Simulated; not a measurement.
**Equation of state of tin, fcc**

All numbers below come from DFT, BLYP, plane waves (420 eV) with PAW, scalar-relativistic. The PAW files were generated under PBE, with cores re-solved for the functional.

The cell is scaled uniformly from the relaxed one, with fractional coordinates and shape fixed. Energies are extrapolated to zero smearing, pressures are those at the given smearing. Magnetic state: spin not included.

| V (Å³/atom) | E − E₀ (meV/atom) | P (GPa) |
| --- | --- | --- |
| 27.167 | 62.4 | 6.07 |
| 28.402 | 26.2 | 3.62 |
| 29.637 | 6.7 | 1.70 |
| 30.872 | 0.1 | 0.17 |
| 32.106 | 3.9 | -1.05 |
| 33.341 | 16.0 | -2.04 |
| 34.576 | 35.0 | -2.84 |

Task: Fit a third-order Birch-Murnaghan equation.

Result: V₀ = 30.99 Å³/atom, B₀ = 33 GPa, B₀′ = 4.6.

Time and hardware: 7 timed runs behind this (BLYP equation of state) took 0.76 to 1.1 s of wall time each (median 0.81 s), on 2 threads of Arm Neoverse V1. The hosts were shared, so the times are rough. The program was a development build.
